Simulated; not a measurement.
Theory: DFT PBE, scalar-relativistic, plane waves, PAW. All cells share a 420 eV cutoff and Γ-centred k meshes spaced at most about 0.3 Å⁻¹ (about 0.25 or finer for metals, 2π included). No spin polarisation.

These are static total energies at zero pressure.

Two forms of IrRh5 were relaxed alike.

A.

```
Ir Rh
1.0
     2.72830    0.00000    0.00000
    -1.36415    2.36278    0.00000
     0.00000    0.00000   13.19084
Ir Rh
1 5
Cartesian
  1.3641 0.7876 6.5954
  0.0000 1.5752 8.7932
  0.0000 1.5752 0.0000
  0.0000 1.5752 4.3976
  1.3641 0.7876 11.0016
  1.3641 0.7876 2.1892
```

B.

```
Ir Rh
1.0
     2.71357    0.00000    0.00000
     0.00000    2.71357    0.00000
     0.00000    0.00000   11.50638
Ir Rh
1 5
Cartesian
  0.0000 0.0000 0.0000
  0.0000 0.0000 7.6570
  1.3568 1.3568 9.5961
  1.3568 1.3568 1.9102
  0.0000 0.0000 3.8494
  1.3568 1.3568 5.7532
```

Question: Which form is favoured at zero pressure, and by what margin per atom?

Answer: B is lower, by 41 meV/atom. A has Ir and Rh ordered on hcp sites, space group P-6m2 (No. 187), 14.2 Å³/atom and no gap on its mesh; B has Ir and Rh ordered on fcc sites, space group P4/mmm (No. 123), 14.1 Å³/atom and no gap. Counting all near atoms (those within 1.25 times the shortest distance at each site), A and B both have Ir 12, Rh 12. Both come from invented guesses. Shaken at random and relaxed again, B came back. Checks on B: no imaginary mode at Γ (other wave vectors untested).

These runs have no spin–orbit coupling, which can matter for Ir. Cells without such a test can be saddle points.
